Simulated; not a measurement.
**YS in the CsCl-type structure**

Computed with an electronic-structure code (plane waves, PAW, 420 eV cutoff): PBE, scalar-relativistic, no spin polarisation, 10×10×10 k-mesh, Gaussian smearing of 0.05 eV; PAW files: the program's generated set soft_2.

```xyz
2
Lattice="3.4089 0.0000 0.0000 0.0000 3.4089 0.0000 0.0000 0.0000 3.4089" Properties=species:S:1:pos:R:3 pbc="T T T"
Y     0.0000    0.0000    0.0000
S     1.7044    1.7044    1.7044
```

This is a trial structure; measured cells of the compound in the Crystallography Open Database are in space group Fm-3m (rock salt).

The geometry was relaxed with PBE and stays fixed; the gap of the first row includes a band path, the others are on their meshes. A negative pressure means that the level wants a smaller cell.

```
level    k-mesh  gap (eV)  P (GPa)  rough cost (core-min)
  PBE  10×10×10     metal     -0.1                      –
```

Question: And under r²SCAN (10×10×10, 500 eV): gap, pressure?

Answer: Gap zero (metallic), pressure -0.4 GPa; cost about 5 core-seconds.

Question: What do the gap and the pressure become under LDA (10×10×10)?

Answer: Gap zero (metallic), pressure -6.5 GPa; cost of the order of 2 core-seconds.

Question: And under HSE06 (6×6×6): gap, pressure?

Answer: Gap zero (metallic), pressure -1.4 GPa; cost roughly 30 core-seconds.

Question: And under PBE with spin–orbit coupling (10×10×10): gap, pressure?

Answer: Gap zero (metallic), pressure -0.1 GPa; cost roughly 11 core-seconds.

Question: And under PBEsol (10×10×10): gap, pressure?

Answer: Gap zero (metallic), pressure -4.1 GPa; cost roughly 2.1 core-seconds.

**Why the levels differ.**

To first order a pressure P at this geometry moves the equilibrium volume by ΔV/V ≈ P/B0, with B0 = 90 GPa from PBE's equation of state: r²SCAN −0.39/90.4 = −0.4 %, about 19.7 Å³/atom; PBEsol −4.08/90.4 = −4.5 %, about 18.9 Å³/atom; LDA −6.50/90.4 = −7.2 %, about 18.4 Å³/atom; HSE06 −1.43/90.4 = −1.6 %, about 19.5 Å³/atom (from 19.81). These are estimates, not relaxations, and those over 6 % overshoot where the cell shrinks, since it stiffens.

The pressures rise from LDA over PBEsol to PBE. The gradient terms favour an uneven density and so weaken the binding; PBEsol's are smaller than PBE's, and LDA has none.

The cell is a metal with an odd number of electrons, and spin polarisation wasn't tried.

The hybrid's mesh is coarser. The hybrid's pressure is less tightly converged. Pressures are a third of the stress tensor's trace; costs are rough, on shared cores (Arm Neoverse V2).
